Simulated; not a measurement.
Level of theory: DFT PBE, scalar-relativistic, plane waves, PAW. All cells share a 420 eV cutoff and Γ-centred k meshes spaced at most about 0.3 Å⁻¹ (about 0.25 or finer for metals, 2π included). Collinear spin in cells that started with moments and kept them past the coarse steps, no spin elsewhere.

Each of these unrelaxed guesses is relaxed in cell and atoms within its symmetry. A guess keeps its type if space group and coordination stay and the shape of the cell changes little (axis ratios within about 15 %, angles within 6°); the volume may change.

1. BeCdTeSe

```
Be Cd Te Se
1.0
     4.52536    0.00000    0.00000
    -2.26268    3.91908    0.00000
     0.00000    0.00000    5.35507
Be Cd Te Se
1 1 1 1
Direct
  0.66667 0.33333 0.90560
  0.33333 0.66667 0.00125
  0.66667 0.33333 0.55761
  0.00000 0.00000 0.44115
```

2. Ti2Cl (collinear spin from parallel moments)

```
Ti Cl
1.0
     3.10238   -1.90359    0.00000
     3.10238    1.90359    0.00000
    -0.00290    0.00000    4.37266
Ti Cl
2 1
Direct
  0.68935 0.68935 0.28833
  0.31065 0.31065 0.71167
  0.00000 0.00000 0.00000
```

3. Ir3Rh2

```
Ir Rh
1.0
     2.66702    0.00000    0.00000
    -1.33351    2.30971    0.00000
     0.00000    0.00000   22.65438
Ir Rh
6 4
Direct
  0.33333 0.66667 0.65000
  0.33333 0.66667 0.05000
  0.33333 0.66667 0.45000
  0.66667 0.33333 0.95000
  0.66667 0.33333 0.35000
  0.66667 0.33333 0.55000
  0.33333 0.66667 0.85000
  0.33333 0.66667 0.25000
  0.66667 0.33333 0.75000
  0.66667 0.33333 0.15000
```

4. In2BAs3

```
In B As
1.0
     4.72858    0.00000    0.00000
    -2.36429    4.09507    0.00000
     0.00000    0.00000    6.87426
In B As
2 1 3
Cartesian
  0.0000 0.0000 5.3926
  0.0000 0.0000 1.4816
  0.0000 0.0000 3.4371
  2.3643 0.0000 0.0000
  -1.1821 2.0475 0.0000
  1.1821 2.0475 0.0000
```

5. MnCuCl2 (collinear spin from parallel moments)

```
Mn Cu Cl
1.0
     3.46524    0.00000    0.00000
    -1.73262    3.00099    0.00000
     0.00000    0.00000   10.77670
Mn Cu Cl
2 2 4
Cartesian
  0.0000 0.0000 0.0000
  0.0000 0.0000 5.3883
  0.0000 0.0000 2.6942
  0.0000 0.0000 8.0825
  1.7326 1.0003 9.4793
  0.0000 2.0007 1.2974
  0.0000 2.0007 4.0909
  1.7326 1.0003 6.6858
```

Problem. Which guesses survive the relaxation?

Solution. Guesses 3, 4 and 5 keep their type.

```csv
guess,kept,start group,end group,V start (Å³/atom),V end,"b/a and c/a, end over start",nearest neighbours start,nearest neighbours end
1,no,P3m1,P3m1,23.7,27.4,"1.00, 1.48","Be 1, Cd 3, Se 3, Te 1","Be 7, Cd 6, Se 3, Te 4"
2,no,C2/m,C2/m,17.2,17.7,"0.86, 1.55","Cl 6, Ti 3","Cl 4, Ti 5"
3,yes,P-3m1,P-3m1,14.0,14.4,"1.00, 0.95","Ir 12, Rh 12","Ir 12, Rh 12"
4,yes,P6/mmm,P6/mmm,22.2,32.4,"1.00, 0.96","As 4, B 2, In 1","As 4, B 2, In 1"
5,yes,P6_3/mmc,P6_3/mmc,14.0,19.5,"1.00, 0.91","Cl 6, Cu 8, Mn 8","Cl 6, Cu 8, Mn 8"
```

Neighbours count within 15 % of an atom's shortest distance; end groups are read at 0.02 Å (0.05 Å in metals).

Weakly bound directions are ill-defined at this level, which has no dispersion term (BeCdTeSe P3m1). Spin–orbit coupling, which can matter for Ir and Te, is left out. In such compounds of Cu and Mn a zero gap at this level may well be an artefact, since no Hubbard U is applied. In Ti2Cl C2/m an odd number of electrons in the primitive cell allows no gap without spin; a larger cell or a magnetic state could open one. Another magnetic order may lie lower. Cells relaxed within their symmetry can be saddle points.

Run times: 5 of the runs behind this (PBE cell relaxation; inputs of 3 to 10 atoms) needed 2.6 to 14 min of wall time each (median 8.5 min), on 1 to 4 threads of Intel Xeon at 2.5 GHz (Skylake/Cascade Lake). Launch command of the longest: `dft run input.yaml --threads 1 --pin off --max-ram 2560MiB --backend cpu --events-out ev --progress --plain --runs-dir out`. The hosts were shared, so the times are rough. The program was a development build.
